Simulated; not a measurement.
Re: pressure and energy change per atom as volume scale varies

All results are calculated. Plane-wave DFT, scalar-relativistic PAW made under PBE with cores redone for the functional, no dispersion; the given relaxed cell is scaled uniformly, energy at zero smearing counts from the unscaled cell, pressure at the given Fermi-Dirac smearing is positive in compression.

The cell before it is scaled or strained (space group Fm-3m, No. 225):
```
Re
1.0
      0.0000     1.9577     1.9577
      1.9577     0.0000     1.9577
      1.9577     1.9577     0.0000
Re
1
Direct
  0.00000 0.00000 0.00000
```

Settings of every row: spin polarised no; functional PBE; wave cutoff 420 eV; smearing width 0.1 eV; k mesh 23x23x23.

Atom starting moment: 0 on all atoms.

Limits: all rows lie far from zero pressure; no spin-orbit coupling, which can matter with elements this heavy; the cell comes from a prototype or a list of computed structures and needn't be the stable phase.

```
row  volume scale  V (Å³/atom)  pressure (GPa)  energy change per atom (meV)
  1          0.88       13.205           61.28                        305.35
  2          0.92       13.806           36.28                        124.88
  3          0.96       14.406           16.17                         28.59
  4          1.04       15.606               ?                             ?
  5          1.08       16.207          -23.42                         95.51
  6          1.12       16.807          -31.72                         200.1
```

Question: what pressure and energy change per atom should row 4 give?

Worked fit of pressure. Take u = (V_r/V)^(2/3) − 1 with V_r = 14.406 Å³ an atom, which is twice the finite (Eulerian) strain; such expansions in the strain, on which the Birch-Murnaghan equation of state is built, carry the rest volume and the bulk modulus. The shown rows have u = 0.05975, 0.02877, 0, -0.07553, -0.09766. Least squares give pressure = 16.19 + 653.3 × u + 1678 × u² GPa; a straight line predicts inner rows, each left out in turn, worse (root mean square 4.4 against 0.18 GPa). The rows lie off it by 0.06, -0.09, -0.02, 0.16, -0.11 (root mean square 0.1 GPa). The pressure vanishes at u = -0.0266, or V = 15 Å³ an atom, and there the bulk modulus at fixed shape and fractions is B = −V dP/dV = (2/3)(1 + u) dP/du = 366 GPa. The withheld row has u = -0.05194, so the fit gives 16.19 + 653.3 × (-0.05194) + 1678 × (-0.05194)² = -13.22 GPa.

The calculation gave -13 GPa. The fit lies 0.22 GPa (1.7 % of the value, 0.24 % of the column's range) below it; its largest miss of a shown row is 0.16 GPa.

Worked fit of energy change per atom. Take u = (V_r/V)^(2/3) − 1 with V_r = 14.406 Å³ an atom, which is twice the finite (Eulerian) strain; such expansions in the strain, on which the Birch-Murnaghan equation of state is built, carry the rest volume and the bulk modulus. The shown rows have u = 0.05975, 0.02877, 0, -0.07553, -0.09766. Least squares give energy change per atom = 28.796 + 2197.06 × u + 40553.6 × u² meV; a straight line predicts inner rows, each left out in turn, worse (root mean square 110 against 1.5 meV). The rows lie off it by 0.50, -0.69, -0.21, 1.31, -0.91 (root mean square 0.81 meV). The withheld row has u = -0.05194, so the fit gives 28.796 + 2197.06 × (-0.05194) + 40553.6 × (-0.05194)² = 24.08 meV.

The calculation gave 25.89 meV. The fit lies 1.81 meV (7 % of the value, 0.65 % of the column's range) below it; its largest miss of a shown row is 1.31 meV.

Cost: 7 timed runs behind this (PBE equation of state) took 4.9 to 6.8 s of wall time each (median 6.1 s), on one thread (processor not recorded). The program was a development build.
